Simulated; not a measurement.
Here is an unrelaxed guess for CrSi6Mo2.

```cif
data_structure
_symmetry_space_group_name_H-M 'P 1'
_symmetry_Int_Tables_number 1
_cell_length_a 4.8162
_cell_length_b 4.8162
_cell_length_c 6.9109
_cell_angle_alpha 90.000
_cell_angle_beta 90.000
_cell_angle_gamma 120.000
_cell_volume 138.83
loop_
_atom_site_label
_atom_site_type_symbol
_atom_site_fract_x
_atom_site_fract_y
_atom_site_fract_z
_atom_site_occupancy
Cr1 Cr 0.50000 0.50000 0.50000 1
Si1 Si 0.16387 0.32775 0.16667 1
Si2 Si 0.83613 0.16387 0.50000 1
Si3 Si 0.32775 0.16387 0.83333 1
Si4 Si 0.83613 0.67225 0.16667 1
Si5 Si 0.16387 0.83613 0.50000 1
Si6 Si 0.67225 0.83613 0.83333 1
Mo1 Mo 0.00000 0.50000 0.83333 1
Mo2 Mo 0.50000 0.00000 0.16667 1
```

Level of theory: DFT PBE, scalar-relativistic, plane waves, PAW. Settings: cutoff 420 eV, Γ-centred mesh 6×6×4 on the computed 9-atom cell, Gaussian smearing of 0.10 eV; collinear spin from starting moments 3.0 0.0 0.0 0.0 0.0 0.0 0.0 0.0 0.0 μB.

Formation energies are uncorrected and refer to the elements' standard structures at the same level.

Q: How far from equilibrium is it?

A: The pressure is -23.0 GPa (the mean over three directions, positive in compression), the largest force is 0.32 eV/Å, and the energy is −0.21 eV/atom against the elements. The shortest distance is 2.68 Å.

Q: How much does it gain on relaxing, and where does it end?

A: Relaxing gains about 0.20 eV/atom in 9 ionic steps and ends at −0.412 eV/atom on the finer mesh. The symmetry stays C222 (No. 21). The volume per atom shrinks by 15.4 %, from 15.4 to 13.0 Å³. The shortest distance goes from 2.68 Å (Si–Si) to 2.50 Å (Cr–Si). Conventional cell: a = 4.538 Å, b = 7.932 Å, c = 6.524 Å. Cr is surrounded by 10 Si at 2.50–2.68 Å and 4 Mo at 3.15 Å; around Si on a site of symmetry 1 lie 1 Cr at 2.50 Å, 5 Si at 2.51–2.68 Å, 4 Mo at 2.60–2.64 Å and 4 Si at 3.09–3.20 Å; around Mo lie 10 Si at 2.54–2.64 Å, 2 Cr at 3.15 Å and 2 Mo at 3.16 Å; 1 more site not described.

The last run used a 10×10×6 mesh (in the run's order of axes) for its 9-atom cell and Gaussian smearing of 0.01 eV. Trial moments died out on the coarse mesh, so the last step has no spin; another magnetic start might hold. The relaxation can't lower the symmetry of the start. A later test with randomly moved atoms came back to the same energy, though modes that don't fit the test's cell weren't probed. Another cell of CrSi6Mo2 relaxed alike, in Immm, lies 23 meV/atom lower, so this cell isn't the stable form at this level.

Wall times with 9 atoms in the input, where recorded: PBE single point, 32 s; PBE cell relaxation (3 runs), 66 s to 3.1 min each. They ran on 4 threads of Arm Neoverse N1 or Intel Xeon Platinum 8259CL (Skylake/Cascade Lake). Launch command: `dft run input.yaml --threads 4 --pin off --max-ram 8192MiB --backend cpu --events-out ev --progress --plain --runs-dir out`. The times give a sense of scale, and aren't a controlled comparison. The hosts were shared with other jobs. The program was a development build.
